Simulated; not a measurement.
## Na3P (BiF3 type) from LDA to hybrids

All numbers come from a PAW code. The cell comes from a prototype generator: it can be a known phase or a hypothetical one. Spin polarisation is off.

Structure: Na3P in the BiF3-type structure, at its r2SCAN minimum. Space group Fm-3m (No. 225), cubic; a = 6.916 Å in the conventional setting, 20.68 Å³ an atom. Around Na lie 4 Na at 2.99 Å and 4 P at 2.99 Å; around Na lie 8 Na at 2.99 Å and 6 P at 3.46 Å; around P lie 14 Na at 2.99–3.46 Å.

```
Na P
1.0
     0.00000    3.45812    3.45812
     3.45812    0.00000    3.45812
     3.45812    3.45812    0.00000
Na P
3 1
Direct
  0.25000 0.25000 0.25000
  0.75000 0.75000 0.75000
  0.50000 0.50000 0.50000
  0.00000 0.00000 0.00000
```

Relaxed lattice by functional, symmetry kept:
```
functional  k mesh  a (Å)  volume (Å³/atom)
       PBE   6×6×6  6.991             21.36
    r2SCAN   6×6×6  6.916             20.68
    PBEsol   6×6×6  6.923             20.74
       LDA   6×6×6  6.795             19.61
     HSE06   4×4×4  6.923             20.73
```

On this one geometry the levels give:
```tsv
level	k mesh	gap (eV)	kind	edges	least direct gap (eV)
LDA	6×6×6	0.52	direct	Γ	0.52
PBE	6×6×6	0.69	direct	Γ	0.69
r2SCAN	6×6×6	1.31	direct	Γ	1.31
r2SCANh	4×4×4	1.72	direct	Γ	1.72
HSE06	4×4×4	1.37	direct	Γ	1.37
DDH-PBE0	4×4×4	1.30	direct	Γ	1.30
PBE0	4×4×4	2.00	direct	Γ	2.00
Hartree-Fock	4×4×4	6.83	direct	Γ	6.83
```
PBE: smearing of 0.02 eV; the others have fixed occupations.
Wave cutoffs: 420 eV, 500 eV (r2SCAN, r2SCANh).

The HSE06 gap is direct at Γ: 1.37 eV.

r2SCAN covers 91 % of the step from PBE to HSE06, while HSE06 needs about 11 times r2SCAN's cost (on a coarser mesh). Among these functionals the gap stays direct.

r2SCAN (ground state on 6×6×6): The clamped-ion dielectric constant comes out as 6.58 in all directions. Born charges, averaged over directions: Na +0.84 to +1.23, P -2.91 e. PBE (ground state on 6×6×6): The electronic dielectric tensor ε∞ is 8.30 in all directions. Born charges, averaged over directions: Na +0.86 to +1.28, P -3.00 e.

On the PBEsol cell (a = 6.923 Å), with PBEsol: The zone-centre optical frequencies run from 112 to 201 cm⁻¹, none imaginary (the rest of the zone wasn't tested). With the long-range field the highest mode reaches 238 cm⁻¹. By the program's warning the force constants, and with them frequencies and ε⁰, aren't converged on this mesh. The clamped-ion dielectric constant comes out as 8.48 in all directions. With the ions relaxed, ε⁰ is 24.7 in all directions. Born charges, averaged over directions: Na +0.86 to +1.28, P -3.00 e.

The meshes of the hybrids are coarse, so their gaps aren't converged to the digits shown.

Timing: 16 timed runs behind this took 2.2 s to 2.6 min of wall time each (median 51 s), on 2 threads of Arm Neoverse N1. Of these: LDA single point (4 atoms), 2.2 s; r2SCAN single point (4 atoms), 5.3 s; PBEsol relaxation (4 atoms), 6.5 s; HSE06 relaxation (4 atoms), 53 s; HSE06 single point (4 atoms), 56 s; PBEsol phonon run, 74 s. Launch command: `dft run input.yaml --threads 2 --pin off --max-ram 2211MiB --backend cpu --events-out ev --progress --plain --runs-dir out`. Each time covers all that its run computed. The hosts were shared with other jobs. The program was a development build.
